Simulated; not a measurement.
Al2BP3, ordered on the zincblende lattice (Imm2) with 6 atoms a cell at its r2SCAN geometry, run in a plane-wave code at 2 levels of theory. No spin polarisation. The prototype was imposed, so other structures may be more stable.

The HSE06 input:
```yaml
crystal:
  lattice:
    - [-1.8038277263, 5.4855450464, 2.6290390316]
    - [1.8038277263, -5.4855450464, 2.6290390316]
    - [1.8038277263, 5.4855450464, -2.6290390316]
  atoms:
    - { symbol: B, position: [0.0063330137, 0.0063330137, 0.0] }
    - { symbol: P, position: [0.798068941, 0.298068941, 0.5] }
    - { symbol: Al, position: [0.6642229371, 0.0014739541, 0.6627489829] }
    - { symbol: P, position: [0.3704712399, 0.2213250685, 0.1491461713] }
    - { symbol: Al, position: [0.3387249712, 0.0014739541, 0.3372510171] }
    - { symbol: P, position: [0.0721788972, 0.2213250685, 0.8508538287] }
kpoints:
  mp_grid: { grid: [6, 6, 6] }
  band_path:
    path:
      - [0.0, 0.0, 0.0]
      - [0.5, -0.5, 0.5]
      - [0.2770327702, -0.2770327702, 0.7229672298]
      - [-0.2770327702, 0.2770327702, 0.2770327702]
      - [0.3074241407, 0.3074241407, -0.3074241407]
      - [0.6925758593, -0.3074241407, 0.3074241407]
      - [0.0, 0.5, 0.0]
      - [0.25, 0.25, 0.25]
      - [0.5, 0.0, 0.0]
    npoints: 1
hamiltonian:
  xc: hse06
scf:
  occupations: { method: fixed }
  n_extra_bands: 5
output:
  forces: true
  stress: true
  eigenvalues: true
```

Main results, then, where recorded, the levels near the gap in eV from the Fermi energy (columns number the bands from 0), one row a point of the path (Γ, X, F₀, Σ₀, Λ₀, G₀, R, W, S):
```
Crystal: 6 atoms, lattice volume = 104.057 Å³
Symmetry: 4 space group operations
Space group: Imm2 (ITA 44)
```
```
Basis set: ecut = 420 eV, 2041 PW (Γ), FFT grids on a1+a2, a2+a3, a3
k-points: 46 of 216 (time reversal used)
SCF 1 stopped early in 4 iterations: F = -3500.331978 eV  dr2 = 2.45e-5
Exchange kernel: α = 0.2500, screened, ω = 0.2079 Å⁻¹, Wigner–Seitz truncation, v(0) = 1046.7197 eV·Å³, q-mesh 6×6×6
SCF 2 stopped early in 7 iterations: F = -3502.966548 eV  dr2 = 1.80e-6
hybrid outer 1: dexx = +9.639e-3 eV, tail = 8.62e-6 eV
SCF 3 converged in 4 iterations: F = -3502.966579 eV  dr2 = 1.13e-9
hybrid outer 2: dexx = +2.757e-7 eV, tail = 3.22e-9 eV, Δε = 1.22e-3 eV, ΔF = 1.95e-3 eV/Å
Free energy (F): -3502.966579 eV
Fermi energy:    6.144847 eV
--- Forces (eV/Å), atoms counted from 1 ---
  atom   1  B       0.00000      0.00000    -0.04336
  atom   2  P       0.00000      0.00000      0.13672
  atom   3  Al      0.00000    -0.00091    -0.00180
  atom   4  P       0.00000    -0.07146    -0.04486
  atom   5  Al      0.00000      0.00091    -0.00180
  atom   6  P       0.00000      0.07146    -0.04486
--- Stress (GPa, compression-positive) ---
       -0.610611       0.000000       0.000000
        0.000000      -0.542008       0.000000
        0.000000       0.000000      -0.579634
  P = ⅓ Tr σ = -0.5774 GPa (-5.774 kbar)
```
```tsv
band_9	band_10	band_11	band_12	band_13	band_14
-0.537	-0.394	0.000	2.341	3.632	4.071
-2.161	-0.661	-0.306	1.608	2.271	4.303
-3.116	-2.593	-1.792	2.182	2.286	2.796
-3.116	-2.593	-1.792	2.182	2.286	2.796
-1.142	-1.042	-0.689	1.868	3.028	4.068
-1.142	-1.042	-0.689	1.868	3.028	4.068
-3.040	-1.558	-1.397	2.944	4.325	4.461
-2.882	-1.900	-1.900	3.556	3.664	4.609
-1.313	-1.127	-0.834	2.352	3.704	4.151
```

The HSE06 gap is indirect, 1.59 eV (Γ to T), below the direct gap of 1.91 eV at X. The lowest empty level at X lies only 21 meV higher, so the place of the conduction bottom isn't settled.

PBE0. Against the first input these blocks differ (the band path and keys that only write files left aside):
```yaml
hamiltonian:
  xc: pbe0
```

```
Basis set: ecut = 420 eV, 2041 PW (Γ), FFT grids on a1+a2, a2, a2+a3
k-points: 46 of 216 (time reversal used)
SCF 1 stopped early in 4 iterations: F = -3500.333865 eV  dr2 = 2.48e-5
SCF 2 stopped early in 6 iterations: F = -3503.891095 eV  dr2 = 2.90e-6
hybrid outer 1: dexx = +1.625e-2 eV, tail = 1.47e-5 eV
SCF 3 converged in 6 iterations: F = -3503.891179 eV  dr2 = 6.81e-10
hybrid outer 2: dexx = +1.688e-6 eV, tail = 4.04e-9 eV, Δε = 1.38e-3 eV, ΔF = 7.89e-3 eV/Å
Free energy (F): -3503.891179 eV
Fermi energy:    5.798002 eV
--- Forces (eV/Å), atoms counted from 1 ---
  atom   1  B       0.00000      0.00000    -0.04684
  atom   2  P       0.00000      0.00000      0.13091
  atom   3  Al      0.00000    -0.00118    -0.00387
  atom   4  P       0.00000    -0.06487    -0.03816
  atom   5  Al      0.00000      0.00118    -0.00387
  atom   6  P       0.00000      0.06487    -0.03816
--- Stress (GPa, compression-positive) ---
       -0.734369       0.000000       0.000000
        0.000000      -0.651468       0.000000
        0.000000       0.000000      -0.701811
  P = ⅓ Tr σ = -0.6959 GPa (-6.959 kbar)
```
```tsv
band_9	band_10	band_11	band_12	band_13	band_14
-0.536	-0.389	0.000	3.034	4.319	4.763
-2.194	-0.669	-0.317	2.286	2.962	5.005
-3.155	-2.622	-1.814	2.867	2.967	3.489
-3.155	-2.622	-1.814	2.867	2.967	3.489
-1.155	-1.060	-0.704	2.548	3.718	4.760
-1.155	-1.060	-0.704	2.548	3.718	4.760
-3.081	-1.571	-1.411	3.627	5.027	5.171
-2.922	-1.922	-1.921	4.252	4.362	5.314
-1.330	-1.151	-0.851	3.041	4.400	4.841
```

The PBE0 gap is indirect, 2.26 eV (Γ to T), below the direct gap of 2.60 eV at X. The lowest empty level at X lies only 23 meV higher, so the place of the conduction bottom isn't settled. With the atoms held, the mean pressure is -0.7 GPa (compression positive). (The program warns that its thresholds are loose for a hybrid's stress.)

Totals of different functionals can't be compared.

Wall-clock times with 6 atoms in the input: PBE band structure, 8.7 s; PBE relaxation, 39 s; r2SCAN relaxation, 51 s; HSE06 single point, 3.6 min; PBE0 single point, 3.7 min. They ran on 4 threads of Arm Neoverse V1. Launch command: `dft run input.yaml --threads 4 --pin off --max-ram 6451MiB --backend cpu --events-out ev --progress --plain --runs-dir out`. Each time covers all that its run computed. The hosts were shared, and the program was a development build.
